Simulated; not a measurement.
input.yaml

```yaml
crystal:
  lattice:
    - [0.0, 3.1691800284, 3.1691800284]
    - [3.1691800284, 0.0, 3.1691800284]
    - [3.1691800284, 3.1691800284, 0.0]
  atoms:
    - { symbol: La, position: [0.125, 0.125, 0.125] }
    - { symbol: La, position: [0.875, 0.875, 0.875] }
hamiltonian:
  xc: lda
  pseudopotentials:
    kind: paw
    paw:
      La: "pseudopotentials/La.paw"
basis:
  ecutwfc: 420
  fft_grid_basis: typed
kpoints:
  mp_grid: { grid: [10, 10, 10], shift: [0, 0, 0] }
magnetization:
  spin_polarized: false
scf:
  occupations: { method: fermi_dirac, width: 0.1 }
  lower_state_search: "off"
output:
  stress: true
```

and its output:

```
Warning: the record states the generating functional pbe (its physics header spells it `PBE`), which answers neither for hamiltonian.xc's functional nor for the lda family's — results may be inconsistent (PPs are generated against a specific XC)
Engine: dft, x86_64-unknown-linux-gnu
Pseudopotentials: kind: paw
Pseudopotential: La, paw, valence charge 11, recommended cutoff 420 eV (normal) 
Functional definition: SPW92
  exchange = slater_x
  correlation = pw_c
Crystal: 2 atoms, lattice volume = 63.661 Å³
Basis set: ecut = 420 eV, 1243 PW (Γ)
Bands: 15, of which v1, the nominal top of the filled ones, is band 11 counted from 1 (10 counted from 0)
Symmetry: 48 space group operations
Space group: Fd-3m (ITA 227), of the structure as read, at distance tolerance 4.0e-5 Å
k-points: 47 of 1000
Non-local potential: La, projectors of the file, l = 0: 3, l = 1: 2, l = 2: 2, l = 3: 3
PAW form: soft (Blöchl's): semilocal exchange-correlation on the pseudo side does not see the compensation charge
PAW frozen core: La, regenerated for the run's functional, and the local potential with it (the file was generated under x = pbe(κ = 0.804, μ = 0.2195149727645171), c = pbe(β = 0.06672455060314922))
PAW one-centre angular grid: La, 590 points (default); XC on 64 Gauss nodes
Initial density: superposition of atomic densities (neutral atoms: chi_scale 0, normalization atom), corrected by the library's trained network
Initial wavefunctions: pseudopotential atomic-orbital guess
Functional: x = slater, c = lda
SCF iter   1: F=—  HF=-12150.493004 eV  |F-HF|=—  |Δ(HF+E_count)|=         —  Δρ=8.19e-3  dr2=5.94e-2  ethr=1.77e-3  ⟨swp⟩=5.0  Hψ=3666  notcnv=0
SCF iter   2: F=—  HF=-12150.481181 eV  |F-HF|=—  |Δ(HF+E_count)|=   1.18e-2  Δρ=4.77e-3  dr2=2.12e-2  ethr=2.70e-4  ⟨swp⟩=2.2  Hψ=1355  notcnv=0
SCF iter   3: F=—  HF=-12150.475815 eV  |F-HF|=—  |Δ(HF+E_count)|=   5.37e-3  Δρ=1.05e-3  dr2=1.03e-3  ethr=9.63e-5  ⟨swp⟩=2.7  Hψ=1237  notcnv=0
SCF iter   4: F=—  HF=-12150.475672 eV  |F-HF|=—  |Δ(HF+E_count)|=   1.43e-4  Δρ=2.41e-4  dr2=6.68e-5  ethr=4.66e-6  ⟨swp⟩=2.3  Hψ=999  notcnv=0
SCF iter   5: F=—  HF=-12150.475667 eV  |F-HF|=—  |Δ(HF+E_count)|=   5.12e-6  Δρ=9.07e-5  dr2=4.88e-6  ethr=3.04e-7  ⟨swp⟩=2.9  Hψ=1315  notcnv=0
SCF iter   6: F=-12150.475666 eV  HF=-12150.475666 eV  |F-HF|=3.59e-8  |Δ(HF+E_count)|=   7.55e-7  Δρ=1.18e-5  dr2=8.05e-8  ethr=4.55e-10  ⟨swp⟩=3.8  Hψ=3335  notcnv=0
SCF 1 converged in 6 iterations: F = -12150.475666 eV  dr2 = 8.05e-8
SCF converged after 6 iterations
Free energy (F): -12150.475666 eV
Harris-Foulkes:  -12150.475666 eV  (|F-HF|=3.59e-8)
Internal energy: -12150.424288 eV  (E = F + TS)
E sigma→0 (E₀):  -12150.449977 eV
Entropy (-TS):   -0.051378 eV (-25.689 meV/atom)
Fermi energy:    12.308873 eV
--- Per-component energies (eV) ---
  E_band       = -62.810491
  E_kinetic    = 404.737322
  E_local      = -775.628638  (includes V_loc(G=0)·N_el)
  E_nonlocal   = 201.032165
  E_hartree    = 272.274944
  E_xc         = -282.530189
  E_vxc        = -302.667773  (∫ρ·V_xc dr)
  E_paw        = -10490.173901  (= ΣΔE_a)
  E_vpaw       = -134.834185  (= ΣTr[D̂ρ^β])
  E_aug_tail   = -0.000000  (compensation charges beyond the density's cutoff)
  E_ewald      = -1480.781425
  E_core_change = 0.645433  (= ΣΔE_core)
  E_smearing   = -0.051378  (= −TS)
  E_closure    = 0.000000  (closes the sum)
  Σ components = -12150.475666   (vs F -12150.475666, Δ=0.00e0)
--- Stress (GPa, compression-positive) ---
        6.169259      -0.000000      -0.000000
       -0.000000       6.169259      -0.000000
       -0.000000      -0.000000       6.169259
  P = ⅓ Tr σ = 6.1693 GPa (61.693 kbar)
```

Time and hardware: the run behind this (2 atoms in its input) needed 3.8 s (wall time) on 2 threads (processor not recorded). The program was a development build.
